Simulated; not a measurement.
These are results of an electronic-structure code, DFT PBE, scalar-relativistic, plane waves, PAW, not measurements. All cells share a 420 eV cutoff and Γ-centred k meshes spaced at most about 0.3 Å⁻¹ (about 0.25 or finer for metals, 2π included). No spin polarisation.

These are static total energies at zero pressure.

Question: Which of these relaxed structures of Te3O is the lowest in energy?
A.

Space group P4/nmm:1 (No. 129). a = 3.902 Å, b = 3.902 Å, c = 13.897 Å, α = 90.00°, β = 90.00°, γ = 90.00°
```tsv
atom	site	symmetry	x	y	z
Te	2c	4mm	0.5000	0.0000	0.5387
Te	2c	4mm	0.0000	0.5000	0.7916
Te	2c	4mm	0.5000	0.0000	0.9061
O	2a	-4m2	0.5000	0.5000	0.0000
```

B.

Space group R-3:H (No. 148). a = 7.447 Å, b = 7.447 Å, c = 15.095 Å, α = 90.00°, β = 90.00°, γ = 120.00°
| atom | site | symmetry | x | y | z |
| --- | --- | --- | --- | --- | --- |
| Te | 18f | 1 | 0.3665 | 0.9722 | 0.3865 |
| O | 6c | 3. | 0.3333 | 0.6667 | 0.4207 |

Answer: B. The other, A, lies 42 meV/atom higher. Counting Te atoms around O (those within 1.25 times the shortest such distance or 1.15 times the sum of covalent radii): B has O 3; A has O 4. B and A both hold Te–Te nets. Both come from invented guesses. The lowest form computed isn't among them: it has space group Pm (No. 6), 28.0 Å³/atom and lies 50 meV/atom below the best shown.

Weakly bound directions are ill-defined at this level, which has no dispersion term (R-3, P4/nmm), and this can change margins and order among such cells. These runs have no spin–orbit coupling, which can matter for Te. Cells relaxed within their symmetry can be saddle points. Some types were kept out of the candidates beforehand, so the set may lack a known form.
